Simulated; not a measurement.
# V, hcp: geometry optimisation

These are results of DFT, LDA (PW92), plane waves (420 eV) with PAW, scalar-relativistic, not measurements. The PAW files were generated under PBE, with cores re-solved for the functional.

k-point mesh 13×13×7, Fermi-Dirac smearing 0.1 eV, no spin polarisation. Cell and atoms relax.

Starting structure:

```yaml
crystal:
  lattice:
    - [2.69407, 0.00000, 0.00000]
    - [-1.34704, 2.33314, 0.00000]
    - [0.00000, 0.00000, 4.39942]
  atoms:
    - { symbol: V, position: [0.33333, 0.66667, 0.25000] }
    - { symbol: V, position: [0.66667, 0.33333, 0.75000] }
```

Task: What cell does the relaxation end in?

Result: P6_3/mmc with a = 2.538 Å, c = 4.625 Å (c/a = 1.822); 12.90 Å³ per atom against 13.83 at the start (-6.7 %).

Task: How much energy does the relaxation gain?

Result: 73.9 meV per atom.

Path of the relaxation (the plane waves are chosen anew near the end, which can shift the energy a little):

```
step  E − E(final) (meV/atom)  V (Å³/atom)  P (GPa)  max force (eV/Å)
   0                    73.88       13.827   -11.48             0.000
   1                    25.55       12.751     2.99             0.000
   2                     9.73       12.744     2.80             0.000
   3                     3.32       12.859     0.66             0.000
   4                     0.15       12.899     0.06             0.000
   5                     0.13       12.903     0.00             0.000
   6                     0.01       12.903     0.01             0.000
   7                     0.00       12.904     0.01             0.000
   8                     0.00       12.904     0.01             0.000
```

The run behind this (2 atoms in its input) needed 10 s (wall time) on 2 threads of Intel Xeon Platinum 8488C (Sapphire Rapids). The host was shared, and the program was a development build.
